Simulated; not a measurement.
**What DFT gives for Ni$_{3}$Bi$_{2}$S$_{2}$**

```yaml
crystal:
  lattice:
    - [5.52459, 4.03024, 0.00000]
    - [5.52459, -4.03024, 0.00000]
    - [-0.06207, -4.03024, -5.80887]
  atoms:
    - { symbol: S, position: [0.49980, 0.74350, 0.19010] }
    - { symbol: S, position: [0.06640, 0.69030, 0.80990] }
    - { symbol: S, position: [0.50020, 0.25650, 0.80990] }
    - { symbol: S, position: [0.93360, 0.30970, 0.19010] }
    - { symbol: Ni, position: [0.00000, 0.00000, 0.50000] }
    - { symbol: Ni, position: [0.50000, 0.50000, 0.50000] }
    - { symbol: Bi, position: [0.51570, 0.21770, 0.29800] }
    - { symbol: Bi, position: [0.48430, 0.78230, 0.70200] }
    - { symbol: Ni, position: [0.22760, 0.01800, 0.20960] }
    - { symbol: Ni, position: [0.77240, 0.98200, 0.79040] }
    - { symbol: Bi, position: [0.99400, 0.25090, 0.74310] }
    - { symbol: Bi, position: [0.00600, 0.74910, 0.25690] }
    - { symbol: Ni, position: [0.77370, 0.72630, 0.50000] }
    - { symbol: Ni, position: [0.22630, 0.27370, 0.50000] }
```

Method: r2SCAN, with U_eff = 2.35 eV on Ni d (all-electron-ortho-atomic projectors), collinear spin; PAW, plane waves to 500 eV, 3×3×3 (shifted by 0.5, 0.5, 0.5 steps) mesh, fermi-dirac occupations (width 0.1 eV), atoms fixed.

The state carries no moments; the state need not be the lowest.

**Charges.** Bader charges in e: Ni +0.11, Bi +0.53, S -0.69. In the mean Bi gives up most and S takes most.
**Stress.** The pressure is -4.1 GPa (compression positive), so with the atoms held at these fractions the cell would first shrink; the forces are large, so a full relaxation may end otherwise. The principal stresses -5.2, -4.4, -2.7 GPa differ, so its shape would change too.
**Forces.** The largest is on S2 (and as large on other atoms): 1.86 eV/Å, components (-0.05, -1.06, 1.53). It makes 46° with the line to a nearest neighbour, Ni5 at 2.27 Å.
**At the Fermi level.** It is a metal, with about 3.7 states/eV a cell as the mean within 0.25 eV of the Fermi level, mostly Bi p (42 %), Ni d (35 %) and S p (15 %).

Origin: a known structure type with other elements, at an estimated volume, so it need not be a known compound. Caveats: the k mesh is coarse if the cell is a metal; atoms or cell far from equilibrium.

The run behind this (14 atoms in its input) took 5.6 min on 2 threads (processor not recorded). The program was a development build.
